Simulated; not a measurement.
# Replacing Th in ThSb

Method: r²SCAN, scalar-relativistic; spin polarisation where moments were expected; PAW, Gaussian smearing of 0.05 eV.

ThSb was relaxed to zero pressure in the zincblende structure, built from a prototype.

It takes space group F-43m (No. 216, cubic). Conventional cell: a = 7.074 Å, b = 7.074 Å, c = 7.074 Å, α = 90.00°, β = 90.00°, γ = 90.00°. Th (site symmetry -43m) has 4 Sb at 3.06 Å as nearest neighbours. Sb (site symmetry -43m) is surrounded by 4 Th at 3.06 Å. Neighbours are those within 15 % of a site's shortest distance, so a longer bond may be listed from one end only.

Results for ThSb: a (Å) 7.074, V (Å³/atom) 44.25, shortest unlike bond (Å) 3.06, gap (eV) metal, B0 (GPa) 50, E_f (eV/atom) -0.25.

All Th is replaced by Ac and the cell relaxed again in the same space group. What comes out?

AcSb: a (Å) 7.522, V (Å³/atom) 53.20, shortest unlike bond (Å) 3.26, gap (eV) 1.60, B0 (GPa) 32, E_f (eV/atom) -0.98.

The volume changes by +20.2 %, or +6.3 % in mean length, and the shortest unlike bond by 0.20 Å. The bulk modulus goes from 50.4 to 32.0 GPa. The formation energy moves by -0.73 eV/atom, so AcSb is the more strongly bound against its own elements. The anions take 3 electrons per metal atom. Ac has exactly as many valence electrons and a gap opens; Th has 4, and the spare electrons fill part of the metal's band, so it is a metal. Th has the higher nuclear charge in the same period and gives more electrons to the bonding (4 for Th, 3 for Ac), so its cell is the smaller.

Cutoffs: 500 eV for ThSb, 600 eV for AcSb. Whether ThSb and AcSb form in this structure isn't claimed. Spin–orbit coupling is left out, which matters for the heaviest elements here. The PAW datasets are PBE ones. Gaps are (generalised) Kohn–Sham gaps. E_f is the formation energy from the elements run alike, at 0 K, without zero-point energy; it is good to about 0.01 eV/atom as a calculation.

All runs used the PAW datasets of the set soft_2.

Timing: 11 of the runs behind this (r2SCAN single point; inputs of 2 atoms) took 5 to 42 s of wall time each (median 9.2 s), on 2 threads of Arm Neoverse V1 or Arm Neoverse V2. Launch command: `dft run input.yaml --threads 2 --pin off --max-ram 3072MiB --backend cpu --events-out ev --progress --plain --runs-dir out`. The hosts were shared, and the program was a development build.
